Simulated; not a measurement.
TiTe:

```
CELL_PARAMETERS angstrom
0.00000 3.31060 3.31060
3.31060 0.00000 3.31060
3.31060 3.31060 0.00000
ATOMIC_POSITIONS crystal
Ti 0.00000 0.00000 0.00000
Te 0.25000 0.25000 0.25000
```

The cell comes from a database or a generator and needn't be the stable form of this composition.

| Quantity | Value |
| --- | --- |
| Program | unnamed code |
| Task | relaxation of cell and atoms |
| Functional | HSE06 |
| Potentials or basis | built-in PAW |
| Cutoff | 420 eV (not typed: the program's choice for these potentials) |
| k mesh | 4 × 4 × 4 |
| Occupations | fermi-dirac, width 0.05 eV |
| Spin | no spin polarisation |

At the start: volume 36.28 Å³/atom.

How do energy, volume and symmetry change on relaxing?

It ends after 6 steps and the volume is 29.83 Å³/atom (-17.8 %); space group F-43m (No. 216, to 0.05 Å).

The path:
```tsv
step	energy change (eV)	largest force (eV/Å)	volume (Å³)
1	0.0000	0.0000	72.57
2	-0.3505	0.0000	62.46
3	-0.3700	0.0000	58.55
4	-0.3738	0.0000	59.73
5	-0.3738	0.0000	59.66
6	-0.3715	0.0000	59.66
```

Final structure:
```xyz
2
Lattice="0.0000 3.1014 3.1014 3.1014 0.0000 3.1014 3.1014 3.1014 0.0000" Properties=species:S:1:pos:R:3 pbc="T T T"
Ti    0.0000    0.0000    0.0000
Te    1.5507    1.5507    1.5507
```

Caveat: the k mesh is coarse (spacing up to 0.41 Å⁻¹), so the values aren't converged, least of all with exact exchange; the volume moved by over 15 %; the plane-wave basis is chosen anew once the cell has moved, so the energies of steps on either side of that aren't comparable; the PAW data sets come from PBE, with cores solved anew for the run's functional, which leaves a small shift of forces and pressure.

Run time: the HSE06 cell relaxation behind this (2 atoms in its input) needed 43 s on one NVIDIA H100 GPU, with 2 threads of AMD EPYC 7R13 (Zen 3). The host was shared, so the time is rough. The program was a development build.
